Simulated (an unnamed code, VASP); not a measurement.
# TaC2 in VASP and in the unnamed code

INCAR

```
SYSTEM = TaC2
PREC = Accurate ; ENCUT = 600
EDIFF = 1E-7 ; ISMEAR = 0
SIGMA = 0.1 ; LREAL = .False.
LASPH = .True. ; NELM = 80
ALGO = Normal ; ISIF = 3
LWAVE = .False. ; LCHARG = .False.
GGA = PE ; IBRION = 2
NSW = 90 ; EDIFFG = -0.04
```

KPOINTS

```
Automatic mesh
0
Gamma
  6 6 6
  0 0 0
```

POSCAR

```
TaC2
1.0
    3.4103948600      0.0000000000      0.0000000000
   -1.7051974300      2.9534885800      0.0000000000
    0.0000000000      0.0000000000      3.6346621100
Ta C
1 2
Direct
    0.0000000000      0.0000000000      0.0000000000
    0.3333333300      0.6666666700      0.5000000000
    0.6666666700      0.3333333300      0.5000000000
```

Input for the unnamed code:

```yaml
crystal:
  lattice:
    - [3.41039486, 0.0, 0.0]
    - [-1.70519743, 2.95348858, 0.0]
    - [0.0, 0.0, 3.63466211]
  atoms:
    - { symbol: Ta, position: [0.0, 0.0, 0.0] }
    - { symbol: C, position: [0.33333333, 0.66666667, 0.5] }
    - { symbol: C, position: [0.66666667, 0.33333333, 0.5] }
basis:
  ecutwfc: 420
kpoints:
  mp_grid: { grid: [6, 6, 6] }
hamiltonian:
  xc: pbe
scf:
  occupations: { method: gaussian, width: 0.1 }
  lower_state_search: "off"
output:
  forces: true
  stress: true
  eigenvalues: true
relax:
  adjacent_minimum: "off"
  f_tol: 0.04
  max_steps: 70
  cell: { stress_tol: 0.4 }
```

Change from the starting cell: species swapped into the TiB2 type (P6/mmm, No. 191).

Alike in both runs: task relaxation of cell and atoms; functional PBE; k mesh 6 × 6 × 6; occupations gaussian, width 0.1 eV; no spin polarisation.

|  | VASP | unnamed code |
| --- | --- | --- |
| version | VASP 6.6.1 | unnamed code |
| potentials or method | VASP PAW PBE potentials, release 64 (Ta_pv, C) | scalar-relativistic, plane waves, PAW |
| plane-wave cutoff (eV) | 600 | 420 |
| valence electrons in the cell | 19 | 21 |

```csv
,VASP,unnamed code,unnamed code less VASP
"gap on the k mesh at the Fermi level, each at its own relaxed structure (eV)",none,none,-
relaxed volume (Å³/atom),9.21,9.21,-0.007
relaxed cell length with the largest relative difference (Å),3.026,3.024,-0.0020
energy change over the relaxation (meV/atom),-624,-629,-5.7
```

A gap of «none» marks a metal or a gap that the smearing closes. The two sets of potentials don't hold the same shells in valence.

Caveats: the volume moved by over 15 % (VASP). The runs have no spin-orbit coupling, so splittings on Ta are missing.

How long it took:

|  | VASP | unnamed code |
| --- | --- | --- |
| wall time | not given | 7.3 s |
| run on | 1 core | 1 thread |
| processor | Intel Xeon Platinum 8175M (Skylake/Cascade Lake) | Intel Xeon Platinum 8488C (Sapphire Rapids) |
| launch command | `mpirun -np 1 vasp_std > vasp.out` | `dft run input.yaml --threads 1 --pin off --max-ram 2560MiB --backend cpu --events-out ev --progress --plain --runs-dir out` |

Each run was timed once on a shared host, so it is rough. The unnamed code's time covers its whole relaxation, of 8 steps. The unnamed code was a development build. These times show the scale of the cost.
